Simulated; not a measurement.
## A series in volume per atom on LaPd₃

Plane-wave density functional theory, PAW datasets, Gaussian smearing 0.05 eV: one cell with all forces under 0.002 eV/angstrom; stress (xx yy zz yz xz xy) and pressure positive in compression; spin moments; energy counted from the lowest of this functional's runs near zero pressure. The results are calculated, by an electronic-structure code.

Cell of the first row (space group Pm-3m, No. 221):
```
CELL_PARAMETERS angstrom
4.08690 0.00000 0.00000
0.00000 4.08690 0.00000
0.00000 0.00000 4.08690
ATOMIC_POSITIONS crystal
La 0.00000 0.00000 0.00000
Pd 0.00000 0.50000 0.50000
Pd 0.50000 0.50000 0.00000
Pd 0.50000 0.00000 0.50000
```

Settings of every row: functional revPBE; exact exchange fraction 0; fraction rule fixed; exchange screening 0 Å⁻¹; dispersion D3(BJ); spin treatment none; moment partition spheres; spin axis none; wave cutoff 420 eV; k mesh 6x6x6; SCF start atoms; lower state search light; symmetry use detected.

Atom first moment, atom hubbard u: 0 on all atoms.

Limits: no spin-orbit coupling, which matters for these elements.

```
row  volume per atom (Å³)  pressure (GPa)  dispersion energy (meV per atom)  energy above zero pressure cell (meV per atom)
  1                17.065             5.8                             -1212                                            12.5
  2                17.421            2.74                           -1186.4                                            3.06
  3                17.776            0.03                           -1161.8                                               0
  4                18.051               ?                                 ?                                               ?
  5                18.132           -2.38                           -1138.2                                             2.6
  6                18.487           -4.53                           -1115.6                                           10.25
  7                18.895            -6.7                           -1090.7                                           24.53
```

Question: what pressure and dispersion energy should row 4 give?

Worked fit of pressure. Take u = (V_r/V)^(2/3) − 1 with V_r = 17.954 Å³ an atom, which is twice the finite (Eulerian) strain; such expansions in the strain, on which the Birch-Murnaghan equation of state is built, carry the rest volume and the bulk modulus. The shown rows have u = 0.03444, 0.02029, 0.00666, -0.00656, -0.01931, -0.03348. Least squares give pressure = −1.211 + 182.66 × u + 582.2 × u² + 721 × u³ GPa; a parabola predicts inner rows, each left out in turn, worse (root mean square 0.011 against 0.0062 GPa). All shown rows lie on it to the printed digit. The pressure vanishes at u = 0.0065, or V = 17.78 Å³ an atom, and there the bulk modulus at fixed shape and fractions is B = −V dP/dV = (2/3)(1 + u) dP/du = 128 GPa. The withheld row has u = -0.00359, so the fit gives −1.211 + 182.66 × (-0.00359) + 582.2 × (-0.00359)² + 721 × (-0.00359)³ = -1.86 GPa.

The calculation gave -1.86 GPa. The fit meets it to the printed digit.

Worked fit of dispersion energy. Take u = (V_r/V)^(2/3) − 1 with V_r = 17.954 Å³ an atom, which is twice the finite (Eulerian) strain; such expansions in the strain, on which the Birch-Murnaghan equation of state is built, carry the rest volume and the bulk modulus. The shown rows have u = 0.03444, 0.02029, 0.00666, -0.00656, -0.01931, -0.03348. Least squares give dispersion energy = −1149.9 − 1785.9 × u − 518 × u² meV per atom; a straight line predicts inner rows, each left out in turn, worse (root mean square 0.24 against 0.04 meV per atom). The rows lie off it by 0.0, -0.1, 0.0, 0.0, 0.0, 0.0. The withheld row has u = -0.00359, so the fit gives −1149.9 − 1785.9 × (-0.00359) − 518 × (-0.00359)² = -1143.5 meV per atom.

The calculation gave -1143.5 meV per atom. The fit meets it to the printed digit.

The other values of row 4: energy above zero pressure cell 1.56 meV per atom.

Cost: 7 timed runs behind this (inputs of 4 atoms) needed 1 to 1.1 s of wall time each (median 1 s), on 4 threads of Arm Neoverse V1. Launch command: `dft run input.yaml --threads 4 --pin off --max-ram 6144MiB --backend cpu --events-out ev --progress --plain --runs-dir out`. The hosts were shared, and the program was a development build.
